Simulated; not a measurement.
# A two-dimensional sheet of Nb₂CCl₂ of the M2XT2-fcc type: a line through a two-coordinate scan

One line of a two-coordinate grid on a two-dimensional sheet of Nb₂CCl₂ of the M2XT2-fcc type (5 atoms in the cell): thickness: height of Cl4 above Cl5, all heights scaled alike is varied, at lattice constant a of the sheet (both vectors scaled alike) = 3.160 Å.

Computed with an electronic-structure code (DFT PBE+D3(BJ), scalar-relativistic, plane waves, PAW, unless a step's input says otherwise).

18 further runs of the same task are left out: 18 set aside as unsound or not needed.

## 1. Starting point

Symmetry: P-3m1, No. 164, trigonal system. Conventional cell: a = 3.160 Å, b = 3.160 Å, c = 35.889 Å, α = 90.00°, β = 90.00°, γ = 120.00°. Nb (site symmetry 3m) is surrounded by 3 C at 2.08 Å and 3 Cl at 2.47 Å. C (site symmetry -3m) is surrounded by 6 Nb at 2.08 Å. Cl (site symmetry 3m) has 3 Nb at 2.47 Å as nearest neighbours.

As a file:

```
CELL_PARAMETERS angstrom
3.16000 0.00000 0.00000
-1.58000 2.73664 0.00000
0.00000 0.00000 35.88908
ATOMIC_POSITIONS crystal
Nb 0.33333 0.66667 0.50149
Nb 0.66667 0.33333 0.44587
C 0.00000 0.00000 0.47368
Cl 0.66667 0.33333 0.54769
Cl 0.33333 0.66667 0.39968
```

This is the geometry of the first run shown, built on a cell relaxed beforehand with the same method.

## 2. What is varied

Atoms count from 1 in the order of the input.

The lattice constant and the thickness of a sheet are varied, nothing relaxed.

- lattice constant a of the sheet (both vectors scaled alike): 7 values from 3.095 to 3.490 Å
- thickness: height of Cl4 above Cl5, all heights scaled alike: 7 values from 5.312 to 6.211 Å

Nothing else is relaxed. Points are written as (first, second).

## 3. The run at (3.160 Å, 5.312 Å)

Along c the cell is not periodic, so the sheet has no images above or below.

File input.yaml:

```yaml
crystal:
  lattice:
    - [3.16, 0.0, 0.0]
    - [-1.58, 2.736640276, 0.0]
    - [0.0, 0.0, 35.8890763664]
  atoms:
    - { symbol: Nb, position: [0.3333333333, 0.6666666667, 0.5014930573] }
    - { symbol: Nb, position: [0.6666666667, 0.3333333333, 0.4458704149] }
    - { symbol: C, position: [0.0, 0.0, 0.4736817361] }
    - { symbol: Cl, position: [0.6666666667, 0.3333333333, 0.5476875415] }
    - { symbol: Cl, position: [0.3333333333, 0.6666666667, 0.3996759307] }
  periodic: [true, true, false]
basis:
  ecutwfc: 420
kpoints:
  mp_grid: { grid: [12, 12, 1] }
hamiltonian:
  xc: pbe
  dispersion: d3bj
scf:
  occupations: { method: gaussian, width: 0.1 }
output:
  forces: true
  stress: true
  eigenvalues: true
```

The run is started by

```sh
$ dft run input.yaml --threads 1 --pin off --max-ram 3072MiB --backend cpu --events-out ev --progress --plain --runs-dir out
```

The program printed (excerpt; [...] marks lines left out):

```text
Warning: RAYON_NUM_THREADS=1 ignored (pool sized by the plan → 1); use --threads N
[...]
Pseudopotentials: kind: paw
Pseudopotential: Nb, paw, valence charge 13, recommended cutoff 420 eV (normal), Nb.paw
Pseudopotential: C, paw, valence charge 4, recommended cutoff 420 eV (normal), C.paw
Pseudopotential: Cl, paw, valence charge 7, recommended cutoff 420 eV (normal), Cl.paw
Functional definition: PBE
[...]
Crystal: 5 atoms, lattice volume = 310.361 Å³
Basis set: ecut = 420 eV, 5987 PW (Γ), exchange–correlation on 48×48×480 points (8 copies of the dense FFT grid, shifted against one another)
Bands: 27, of which v1, the nominal top of the filled ones, is band 22 counted from 1 (21 counted from 0)
Symmetry: 12 space group operations
Space group: P-3m1 (ITA 164), of the structure as read, at distance tolerance 6.8e-5 Å
k-points: 19 of 144
[...]
SCF iter   1: F=—  HF=-11520.048102 eV  |F-HF|=—  |Δ(HF+E_count)|=         —  Δρ=4.02e-3  dr2=3.03e-1  ethr=1.77e-3  ⟨swp⟩=13.9  Hψ=4340  notcnv=0
[...]
SCF iter   8: F=-11519.999793 eV  HF=-11519.999793 eV  |F-HF|=4.80e-8  |Δ(HF+E_count)|=   8.24e-8  Δρ=2.39e-6  dr2=1.26e-8  ethr=2.27e-10  ⟨swp⟩=17.6  Hψ=3895  notcnv=0
[...]
SCF converged after 8 iterations
Free energy (F): -11519.999793 eV
[...]
E sigma→0 (E₀):  -11519.997254 eV
Entropy (-TS):   -0.005078 eV (-1.016 meV/atom)
Fermi energy:    -3.597948 eV
[...]
--- Forces (eV/Å), atoms counted from 1 ---
  atom   1  Nb     0.00000000     0.00000000     2.42703952
  atom   2  Nb    -0.00000000    -0.00000000    -2.42703952
  atom   3  C      0.00000000    -0.00000000     0.00000000
  atom   4  Cl     0.00000000     0.00000000     2.33091662
  atom   5  Cl     0.00000000     0.00000000    -2.33091662
[...]
--- 2D stress c σ (N/m, compression-positive) ---
       27.554853       0.000000       0.000000
        0.000000      27.554853       0.000000
        0.000000       0.000000       0.000000
  P = ½ c Tr σ = 27.5549 N/m
--- Band table (eV; the first three rows and the last of 19) ---
[...]
```

It took 15 s on 1 thread of Arm Neoverse V1, shared host; peak memory 0.54 GiB.

From the log: work function 3.60 eV.

## 4. The run at (3.160 Å, 5.462 Å)

File input.yaml:

```yaml
crystal:
  lattice:
    - [3.16, 0.0, 0.0]
    - [-1.58, 2.736640276, 0.0]
    - [0.0, 0.0, 35.8890763664]
  atoms:
    - { symbol: Nb, position: [0.3333333333, 0.6666666667, 0.5022783921] }
    - { symbol: Nb, position: [0.6666666667, 0.3333333333, 0.4450850801] }
    - { symbol: C, position: [0.0, 0.0, 0.4736817361] }
    - { symbol: Cl, position: [0.6666666667, 0.3333333333, 0.5497773138] }
    - { symbol: Cl, position: [0.3333333333, 0.6666666667, 0.3975861584] }
  periodic: [true, true, false]
basis:
  ecutwfc: 420
kpoints:
  mp_grid: { grid: [12, 12, 1] }
hamiltonian:
  xc: pbe
  dispersion: d3bj
scf:
  occupations: { method: gaussian, width: 0.1 }
output:
  forces: true
  stress: true
  eigenvalues: true
```

The run is started by

```sh
$ dft run input.yaml --threads 1 --pin off --max-ram 3072MiB --backend cpu --events-out ev --progress --plain --runs-dir out
```

The program printed (excerpt; [...] marks lines left out):

```text
Warning: RAYON_NUM_THREADS=1 ignored (pool sized by the plan → 1); use --threads N
[...]
Pseudopotentials: kind: paw
Pseudopotential: Nb, paw, valence charge 13, recommended cutoff 420 eV (normal), Nb.paw
Pseudopotential: C, paw, valence charge 4, recommended cutoff 420 eV (normal), C.paw
Pseudopotential: Cl, paw, valence charge 7, recommended cutoff 420 eV (normal), Cl.paw
Functional definition: PBE
[...]
Crystal: 5 atoms, lattice volume = 310.361 Å³
Basis set: ecut = 420 eV, 5987 PW (Γ), exchange–correlation on 48×48×480 points (8 copies of the dense FFT grid, shifted against one another)
Bands: 27, of which v1, the nominal top of the filled ones, is band 22 counted from 1 (21 counted from 0)
Symmetry: 12 space group operations
Space group: P-3m1 (ITA 164), of the structure as read, at distance tolerance 6.8e-5 Å
k-points: 19 of 144
[...]
SCF iter   1: F=—  HF=-11520.477023 eV  |F-HF|=—  |Δ(HF+E_count)|=         —  Δρ=4.13e-3  dr2=3.43e-1  ethr=1.77e-3  ⟨swp⟩=14.7  Hψ=4389  notcnv=0
[...]
SCF iter   7: F=-11520.422313 eV  HF=-11520.422313 eV  |F-HF|=1.29e-7  |Δ(HF+E_count)|=   2.13e-8  Δρ=4.53e-6  dr2=4.60e-8  ethr=2.27e-10  ⟨swp⟩=14.9  Hψ=4192  notcnv=0
[...]
SCF converged after 7 iterations
Free energy (F): -11520.422313 eV
[...]
E sigma→0 (E₀):  -11520.418713 eV
Entropy (-TS):   -0.007200 eV (-1.440 meV/atom)
Fermi energy:    -3.673670 eV
[...]
--- Forces (eV/Å), atoms counted from 1 ---
  atom   1  Nb     0.00000000     0.00000000     1.94635458
  atom   2  Nb     0.00000000    -0.00000000    -1.94635458
  atom   3  C      0.00000000     0.00000000     0.00000000
  atom   4  Cl     0.00000000    -0.00000000     1.67614875
  atom   5  Cl     0.00000000     0.00000000    -1.67614875
[...]
--- 2D stress c σ (N/m, compression-positive) ---
       22.830772       0.000000       0.000000
        0.000000      22.830772       0.000000
        0.000000       0.000000       0.000000
  P = ½ c Tr σ = 22.8308 N/m
--- Band table (eV; the first three rows and the last of 19) ---
[...]
```

It took 12 s on 1 thread of Arm Neoverse V1, shared host; peak memory 0.54 GiB.

From the log: work function 3.67 eV.

## 5. Changed: n_extra_bands 16

Changes to input.yaml since step 4:

```diff
@@ -21,5 +21,6 @@
   occupations: { method: gaussian, width: 0.1 }
+  n_extra_bands: 16
 output:
   forces: true
+  eigenvalues: true
   stress: true
-  eigenvalues: true
```

The run is started by

```sh
$ dft run input.yaml --threads 1 --pin off --max-ram 3072MiB --backend cpu --events-out ev --progress --plain --runs-dir out
```

The program printed (excerpt; [...] marks lines left out):

```text
Warning: RAYON_NUM_THREADS=1 ignored (pool sized by the plan → 1); use --threads N
scf.n_extra_bands = 16 over 22 filled bands (N_el = 44.0): the run solves 38 bands
[...]
Pseudopotentials: kind: paw
Pseudopotential: Nb, paw, valence charge 13, recommended cutoff 420 eV (normal), Nb.paw
Pseudopotential: C, paw, valence charge 4, recommended cutoff 420 eV (normal), C.paw
Pseudopotential: Cl, paw, valence charge 7, recommended cutoff 420 eV (normal), Cl.paw
Functional definition: PBE
[...]
Crystal: 5 atoms, lattice volume = 310.361 Å³
Basis set: ecut = 420 eV, 5987 PW (Γ), exchange–correlation on 48×48×480 points (8 copies of the dense FFT grid, shifted against one another)
Bands: 38, of which v1, the nominal top of the filled ones, is band 22 counted from 1 (21 counted from 0)
Symmetry: 12 space group operations
Space group: P-3m1 (ITA 164), of the structure as read, at distance tolerance 6.8e-5 Å
[...]
SCF iter   7: F=-11520.422313 eV  HF=-11520.422313 eV  |F-HF|=1.19e-7  |Δ(HF+E_count)|=   1.28e-7  Δρ=4.27e-6  dr2=4.86e-8  ethr=2.27e-10  ⟨swp⟩=27.5  Hψ=7292  notcnv=0
[...]
SCF converged after 7 iterations
Free energy (F): -11520.422313 eV
[...]
E sigma→0 (E₀):  -11520.418713 eV
Entropy (-TS):   -0.007200 eV (-1.440 meV/atom)
Fermi energy:    -3.673579 eV
[...]
--- Forces (eV/Å), atoms counted from 1 ---
  atom   1  Nb     0.00000000     0.00000000     1.94641557
  atom   2  Nb     0.00000000    -0.00000000    -1.94641557
  atom   3  C      0.00000000     0.00000000     0.00000000
  atom   4  Cl     0.00000000    -0.00000000     1.67611957
  atom   5  Cl     0.00000000     0.00000000    -1.67611957
[...]
--- 2D stress c σ (N/m, compression-positive) ---
       22.830821      -0.000000       0.000000
        0.000000      22.830821       0.000000
        0.000000       0.000000       0.000000
  P = ½ c Tr σ = 22.8308 N/m
--- Band table (eV; the first three rows and the last of 19) ---
[...]
  ° read free of the cell's end (the report's vacuum.weakly_bound_levels)
```

Wall time 16 s (1 thread of Arm Neoverse V1, shared host); peak memory 0.57 GiB.

| run | ending | energy change | gap (eV) | force (eV/Å) | cycles | time |
| --- | --- | --- | --- | --- | --- | --- |
| step 4 | converged | 0 | 0.00 | 1.95 | 7 | 12 s |
| variant | converged | 0.0 meV/atom | 0.00 | 1.95 | 7 | 16 s |

Energy and cycle count are those of the reference, so the change (band count) left the result and the number of cycles as they were.

## 6. Grid point (3.160 Å, 5.761 Å)

File input.yaml:

```yaml
crystal:
  lattice:
    - [3.16, 0.0, 0.0]
    - [-1.58, 2.736640276, 0.0]
    - [0.0, 0.0, 35.8890763664]
  atoms:
    - { symbol: Nb, position: [0.3333333333, 0.6666666667, 0.503843826] }
    - { symbol: Nb, position: [0.6666666667, 0.3333333333, 0.4435196462] }
    - { symbol: C, position: [0.0, 0.0, 0.4736817361] }
    - { symbol: Cl, position: [0.6666666667, 0.3333333333, 0.5539429267] }
    - { symbol: Cl, position: [0.3333333333, 0.6666666667, 0.3934205455] }
  periodic: [true, true, false]
basis:
  ecutwfc: 420
kpoints:
  mp_grid: { grid: [12, 12, 1] }
hamiltonian:
  xc: pbe
  dispersion: d3bj
scf:
  occupations: { method: gaussian, width: 0.1 }
output:
  forces: true
  stress: true
  eigenvalues: true
```

The run is started by

```sh
$ dft run input.yaml --threads 1 --pin off --max-ram 3072MiB --backend cpu --events-out ev --progress --plain --runs-dir out
```

The program printed (excerpt; [...] marks lines left out):

```text
Warning: RAYON_NUM_THREADS=1 ignored (pool sized by the plan → 1); use --threads N
[...]
Pseudopotentials: kind: paw
Pseudopotential: Nb, paw, valence charge 13, recommended cutoff 420 eV (normal), Nb.paw
Pseudopotential: C, paw, valence charge 4, recommended cutoff 420 eV (normal), C.paw
Pseudopotential: Cl, paw, valence charge 7, recommended cutoff 420 eV (normal), Cl.paw
Functional definition: PBE
[...]
Crystal: 5 atoms, lattice volume = 310.361 Å³
Basis set: ecut = 420 eV, 5987 PW (Γ), exchange–correlation on 48×48×480 points (8 copies of the dense FFT grid, shifted against one another)
Bands: 27, of which v1, the nominal top of the filled ones, is band 22 counted from 1 (21 counted from 0)
Symmetry: 12 space group operations
Space group: P-3m1 (ITA 164), of the structure as read, at distance tolerance 6.8e-5 Å
k-points: 19 of 144
[...]
SCF iter   1: F=—  HF=-11520.975287 eV  |F-HF|=—  |Δ(HF+E_count)|=         —  Δρ=4.28e-3  dr2=4.36e-1  ethr=1.77e-3  ⟨swp⟩=14.0  Hψ=4250  notcnv=0
[...]
SCF iter   8: F=-11520.907826 eV  HF=-11520.907826 eV  |F-HF|=2.44e-8  |Δ(HF+E_count)|=   2.23e-7  Δρ=2.92e-6  dr2=2.04e-8  ethr=2.27e-10  ⟨swp⟩=16.9  Hψ=3789  notcnv=0
[...]
SCF converged after 8 iterations
Free energy (F): -11520.907826 eV
[...]
E sigma→0 (E₀):  -11520.905105 eV
Entropy (-TS):   -0.005442 eV (-1.088 meV/atom)
Fermi energy:    -3.965920 eV
[...]
--- Forces (eV/Å), atoms counted from 1 ---
  atom   1  Nb     0.00000000     0.00000000     0.91220665
  atom   2  Nb     0.00000000    -0.00000000    -0.91220665
  atom   3  C     -0.00000000     0.00000000     0.00000000
  atom   4  Cl     0.00000000    -0.00000000     0.53554049
  atom   5  Cl    -0.00000000     0.00000000    -0.53554049
[...]
--- 2D stress c σ (N/m, compression-positive) ---
       15.354510       0.000000       0.000000
        0.000000      15.354510       0.000000
        0.000000       0.000000       0.000000
  P = ½ c Tr σ = 15.3545 N/m
--- Band table (eV; the first three rows and the last of 19) ---
[...]
```

It took 12 s on 1 thread of Arm Neoverse V1, shared host; peak memory 0.54 GiB.

From the log: work function 3.97 eV.

## 7. Grid point (3.160 Å, 5.911 Å)

File input.yaml:

```yaml
crystal:
  lattice:
    - [3.16, 0.0, 0.0]
    - [-1.58, 2.736640276, 0.0]
    - [0.0, 0.0, 35.8890763664]
  atoms:
    - { symbol: Nb, position: [0.3333333333, 0.6666666667, 0.5046291607] }
    - { symbol: Nb, position: [0.6666666667, 0.3333333333, 0.4427343115] }
    - { symbol: C, position: [0.0, 0.0, 0.4736817361] }
    - { symbol: Cl, position: [0.6666666667, 0.3333333333, 0.5560326991] }
    - { symbol: Cl, position: [0.3333333333, 0.6666666667, 0.3913307731] }
  periodic: [true, true, false]
basis:
  ecutwfc: 420
kpoints:
  mp_grid: { grid: [12, 12, 1] }
hamiltonian:
  xc: pbe
  dispersion: d3bj
scf:
  occupations: { method: gaussian, width: 0.1 }
output:
  forces: true
  stress: true
  eigenvalues: true
```

The run is started by

```sh
$ dft run input.yaml --threads 1 --pin off --max-ram 3072MiB --backend cpu --events-out ev --progress --plain --runs-dir out
```

The program printed (excerpt; [...] marks lines left out):

```text
Warning: RAYON_NUM_THREADS=1 ignored (pool sized by the plan → 1); use --threads N
[...]
Pseudopotentials: kind: paw
Pseudopotential: Nb, paw, valence charge 13, recommended cutoff 420 eV (normal), Nb.paw
Pseudopotential: C, paw, valence charge 4, recommended cutoff 420 eV (normal), C.paw
Pseudopotential: Cl, paw, valence charge 7, recommended cutoff 420 eV (normal), Cl.paw
Functional definition: PBE
[...]
Crystal: 5 atoms, lattice volume = 310.361 Å³
Basis set: ecut = 420 eV, 5987 PW (Γ), exchange–correlation on 48×48×480 points (8 copies of the dense FFT grid, shifted against one another)
Bands: 27, of which v1, the nominal top of the filled ones, is band 22 counted from 1 (21 counted from 0)
Symmetry: 12 space group operations
Space group: P-3m1 (ITA 164), of the structure as read, at distance tolerance 6.8e-5 Å
k-points: 19 of 144
[...]
SCF iter   1: F=—  HF=-11521.061097 eV  |F-HF|=—  |Δ(HF+E_count)|=         —  Δρ=4.31e-3  dr2=4.74e-1  ethr=1.77e-3  ⟨swp⟩=13.9  Hψ=4089  notcnv=0
[...]
SCF iter   8: F=-11520.989856 eV  HF=-11520.989856 eV  |F-HF|=6.22e-8  |Δ(HF+E_count)|=   1.94e-7  Δρ=2.26e-6  dr2=1.17e-8  ethr=2.27e-10  ⟨swp⟩=15.9  Hψ=3655  notcnv=0
[...]
SCF converged after 8 iterations
Free energy (F): -11520.989856 eV
[...]
E sigma→0 (E₀):  -11520.986249 eV
Entropy (-TS):   -0.007214 eV (-1.443 meV/atom)
Fermi energy:    -4.106196 eV
[...]
--- Forces (eV/Å), atoms counted from 1 ---
  atom   1  Nb    -0.00000000     0.00000000     0.50101244
  atom   2  Nb    -0.00000000    -0.00000000    -0.50101244
  atom   3  C      0.00000000    -0.00000000     0.00000000
  atom   4  Cl     0.00000000     0.00000000     0.04113444
  atom   5  Cl     0.00000000     0.00000000    -0.04113444
[...]
--- 2D stress c σ (N/m, compression-positive) ---
       12.226476       0.000000       0.000000
        0.000000      12.226476       0.000000
        0.000000       0.000000       0.000000
  P = ½ c Tr σ = 12.2265 N/m
--- Band table (eV; the first three rows and the last of 19) ---
[...]
```

Run time: 13 s. Hardware: 1 thread of Arm Neoverse V1, shared host; peak memory 0.53 GiB.

This gives work function 4.11 eV.

## 8. Grid point (3.160 Å, 6.211 Å)

File input.yaml:

```yaml
crystal:
  lattice:
    - [3.16, 0.0, 0.0]
    - [-1.58, 2.736640276, 0.0]
    - [0.0, 0.0, 35.8890763664]
  atoms:
    - { symbol: Nb, position: [0.3333333333, 0.6666666667, 0.5061998302] }
    - { symbol: Nb, position: [0.6666666667, 0.3333333333, 0.441163642] }
    - { symbol: C, position: [0.0, 0.0, 0.4736817361] }
    - { symbol: Cl, position: [0.6666666667, 0.3333333333, 0.5602122438] }
    - { symbol: Cl, position: [0.3333333333, 0.6666666667, 0.3871512284] }
  periodic: [true, true, false]
basis:
  ecutwfc: 420
kpoints:
  mp_grid: { grid: [12, 12, 1] }
hamiltonian:
  xc: pbe
  dispersion: d3bj
scf:
  occupations: { method: gaussian, width: 0.1 }
output:
  forces: true
  stress: true
  eigenvalues: true
```

The run is started by

```sh
$ dft run input.yaml --threads 1 --pin off --max-ram 3072MiB --backend cpu --events-out ev --progress --plain --runs-dir out
```

The program printed (excerpt; [...] marks lines left out):

```text
Warning: RAYON_NUM_THREADS=1 ignored (pool sized by the plan → 1); use --threads N
[...]
Pseudopotentials: kind: paw
Pseudopotential: Nb, paw, valence charge 13, recommended cutoff 420 eV (normal), Nb.paw
Pseudopotential: C, paw, valence charge 4, recommended cutoff 420 eV (normal), C.paw
Pseudopotential: Cl, paw, valence charge 7, recommended cutoff 420 eV (normal), Cl.paw
Functional definition: PBE
[...]
Crystal: 5 atoms, lattice volume = 310.361 Å³
Basis set: ecut = 420 eV, 5987 PW (Γ), exchange–correlation on 48×48×480 points (8 copies of the dense FFT grid, shifted against one another)
Bands: 27, of which v1, the nominal top of the filled ones, is band 22 counted from 1 (21 counted from 0)
Symmetry: 12 space group operations
Space group: P-3m1 (ITA 164), of the structure as read, at distance tolerance 6.8e-5 Å
k-points: 19 of 144
[...]
SCF iter   1: F=—  HF=-11520.957845 eV  |F-HF|=—  |Δ(HF+E_count)|=         —  Δρ=4.22e-3  dr2=4.88e-1  ethr=1.77e-3  ⟨swp⟩=13.3  Hψ=3932  notcnv=0
[...]
SCF iter   8: F=-11520.890430 eV  HF=-11520.890430 eV  |F-HF|=9.38e-8  |Δ(HF+E_count)|=   2.74e-7  Δρ=2.50e-6  dr2=1.10e-8  ethr=2.27e-10  ⟨swp⟩=14.4  Hψ=3413  notcnv=0
[...]
SCF converged after 8 iterations
Free energy (F): -11520.890430 eV
[...]
E sigma→0 (E₀):  -11520.886085 eV
Entropy (-TS):   -0.008690 eV (-1.738 meV/atom)
Fermi energy:    -4.351425 eV
[...]
--- Forces (eV/Å), atoms counted from 1 ---
  atom   1  Nb    -0.00000000     0.00000000    -0.12617379
  atom   2  Nb     0.00000000    -0.00000000     0.12617379
  atom   3  C     -0.00000000     0.00000000     0.00000000
  atom   4  Cl     0.00000000    -0.00000000    -0.79608478
  atom   5  Cl     0.00000000     0.00000000     0.79608478
[...]
--- 2D stress c σ (N/m, compression-positive) ---
        6.881457       0.000000       0.000000
       -0.000000       6.881457       0.000000
        0.000000       0.000000       0.000000
  P = ½ c Tr σ = 6.8815 N/m
--- Band table (eV; the first three rows and the last of 19) ---
[...]
```

It took 12 s on 1 thread of Arm Neoverse V1, shared host; peak memory 0.54 GiB.

Read from this run: work function 4.35 eV.

## 9. The line in numbers

| thickness: height of Cl4 above Cl5, all heights scaled alike (Å) | step | energy (meV/atom) | slope (meV/atom per Å) | work function of the top face (eV) |
| --- | --- | --- | --- | --- |
| 5.312 | 3 | 198 | −649 | 3.60 |
| 5.462 | 4 | 114 | −482 | 3.67 |
| 5.612 | – | 53 | −322 | 3.81 |
| 5.761 | 6 | 16 | −176 | 3.97 |
| 5.911 | 7 | 0 | −46 | 4.11 |
| 6.061 | – | 1.9 | 69 | 4.23 |
| 6.211 | 8 | 20 | 169 | 4.35 |

Energies count from the lowest point of the line. Rows without a step come from runs not printed here or follow by symmetry. Slopes come from the forces (and the stress, where the cell changes), not from differences of energies.

| run | outcome |
| --- | --- |
| step 5, run with n_extra_bands 16 (against step 4) | 0.0 meV/atom |

The lowest point of the line is at 5.911 Å. Energies and slopes round the minimum, fitted together, put the minimum at 5.9688 Å, with a curvature of about 770 meV/atom per Å². The highest point computed, at 5.312 Å, lies 198 meV/atom above the lowest. This is one cut through a surface in two coordinates; the map's lowest point lies off it.
